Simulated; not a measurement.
The cell is a 5-atom cell of Bi₂SO₂ built on the oxychalcogenide structure (relaxed group I4/mmm); cell and atoms were relaxed with r2SCAN+rVV10. It is tetragonal, I4/mmm (No. 139); conventional cell a = 3.825 Å, c = 11.947 Å, 17.48 Å³ an atom. Around Bi lie 4 O at 2.30 Å and 4 S at 3.20 Å; around S lie 8 Bi at 3.20 Å; around O lie 4 Bi at 2.30 Å.

```
Bi S O
1.0
    -1.91229    1.91229    5.97371
     1.91229   -1.91229    5.97371
     1.91229    1.91229   -5.97371
Bi S O
2 1 2
Direct
  0.35667 0.35667 0.00000
  0.64333 0.64333 0.00000
  0.00000 0.00000 0.00000
  0.25000 0.75000 0.50000
  0.75000 0.25000 0.50000
```

The questions ask for values computed with a plane-wave code on this geometry. The cell comes from a prototype generator: it can be a known phase or a hypothetical one. No magnetic order is allowed.

Given (10×10×10 mesh): r2SCAN gives an indirect gap of 1.20 eV, from S to Γ; the least direct gap is 1.99 eV at Γ.

(1) What does PBE+SOC give for the gap (10×10×10 mesh)?

(2) Estimate the gap with HSE06 on 6×6×6.

(3) Estimate the gap with PBE0 on 6×6×6.

(4) What do these levels agree on?

## Answers

(1) PBE+SOC gives an indirect gap of 0.63 eV, from S to Γ; the least direct gap is 1.35 eV at M. The gap differs by -0.57 eV from r2SCAN's.

(2) With HSE06 the valence top lies at S and the conduction bottom at Γ, 1.54 eV higher; the smallest vertical gap, at Γ, is 2.36 eV. The gap differs by +0.34 eV from r2SCAN's.

(3) PBE0 gives an indirect gap of 2.17 eV, from S to Γ; the least direct gap is 3.02 eV at Γ. The gap differs by +0.97 eV from r2SCAN's.

(4) All these functionals give a gap of the same kind, indirect.

Only the levels marked +SOC include spin-orbit coupling.

PBE's own run along the path (0.86 eV) came before the search for the edges and missed one, so it isn't listed.

Timing: 7 timed runs behind this (inputs of 5 atoms) took 6.7 to 80 s of wall time each (median 32 s), on 2 threads of AMD EPYC 7R13 (Zen 3), plus one NVIDIA H100 GPU for 3 of the runs. For example: PBE band structure, 6.7 s on 2 threads; r2SCAN single point, 14 s on 2 threads; r2SCAN+rVV10 relaxation, 59 s on 2 threads; PBE0 single point, 77 s on one NVIDIA H100 GPU, with 2 threads; HSE06 single point, 80 s on one NVIDIA H100 GPU, with 2 threads. Each time covers all that its run computed. The hosts were shared, and the program was a development build.
